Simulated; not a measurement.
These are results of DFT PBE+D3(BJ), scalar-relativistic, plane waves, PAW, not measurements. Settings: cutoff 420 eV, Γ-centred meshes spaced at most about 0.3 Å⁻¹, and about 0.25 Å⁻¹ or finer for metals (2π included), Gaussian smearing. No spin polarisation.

All energies are static (0 K, no zero-point motion).

Two relaxed structures of HCl4:

1.

```yaml
crystal:
  lattice:
    - [4.89438, 0.00000, 0.00000]
    - [0.00000, 4.89438, 0.00000]
    - [0.00000, 0.00000, 4.89438]
  atoms:
    - { symbol: H, position: [0.00000, 0.00000, 0.00000] }
    - { symbol: Cl, position: [0.50000, 0.50000, 0.50000] }
    - { symbol: Cl, position: [0.00000, 0.50000, 0.50000] }
    - { symbol: Cl, position: [0.50000, 0.00000, 0.50000] }
    - { symbol: Cl, position: [0.50000, 0.50000, 0.00000] }
```

2.

```yaml
crystal:
  lattice:
    - [4.37486, 0.00000, 0.00000]
    - [0.00000, 4.37486, 0.00000]
    - [0.00000, 0.00000, 4.37486]
  atoms:
    - { symbol: H, position: [0.50000, 0.50000, 0.50000] }
    - { symbol: Cl, position: [0.00000, 0.50000, 0.50000] }
    - { symbol: Cl, position: [0.50000, 0.00000, 0.50000] }
    - { symbol: Cl, position: [0.50000, 0.50000, 0.00000] }
    - { symbol: Cl, position: [0.00000, 0.00000, 0.00000] }
```

Question: Which placement of the atoms is lower in energy, and by how much?

Answer: Cell 2 is lower, by 188 meV/atom. The two share one framework of sites and differ in which element sits where. Cell 1 has space group Pm-3m (No. 221), 23.4 Å³/atom and no gap on its mesh; cell 2 has space group Pm-3m (No. 221), 16.7 Å³/atom and no gap. Counting Cl atoms around H (those within 1.25 times the shortest such distance or 1.15 times the sum of covalent radii, 1.27 where that leaves under three; a plus sign parts nearer from farther groups; the shortest distance is added where it exceeds 1.18 times the sum of covalent radii), cell 1 has H 12+8 from 3.5 Å and cell 2 has H 6 from 2.2 Å. The denser one is the lower, and pressure would at first widen the difference. Even the lower one lies +0.59 eV/atom against the reference forms of the elements (uncorrected), so neither is stable at this level. In cell 1, H is surrounded by 12 Cl at 3.46 Å (long against the sum of covalent radii); Cl on a site of symmetry m-3m has 6 Cl at 2.45 Å; Cl on a site of symmetry 4/mmm is surrounded by 2 Cl at 2.45 Å, 4 H at 3.46 Å and 8 Cl at 3.46 Å. In cell 2, H is surrounded by 6 Cl at 2.19 Å; around Cl on a site of symmetry 4/mmm lie 2 H at 2.19 Å and 12 Cl at 3.09 Å; Cl on a site of symmetry m-3m is surrounded by 12 Cl at 3.09 Å (long against the sum of covalent radii). Both come from invented guesses. The lowest form computed isn't among them: it has space group I4/mmm (No. 139), 20.6 Å³/atom and lies 0.35 eV/atom below the best shown.

In Pm-3m at 23.4 Å³/atom, Pm-3m at 16.7 Å³/atom an odd number of electrons in the primitive cell allows no gap without spin; a larger cell or a magnetic state could open one. H stands nearly free of neighbours here, and without spin polarisation the energy of such atoms comes out too high. With hydrogen, zero-point motion can shift such differences by 10 meV/atom or more. A magnetic state wasn't ruled out in cells without spin, among them Pm-3m at 23.4 Å³/atom, Pm-3m at 16.7 Å³/atom.
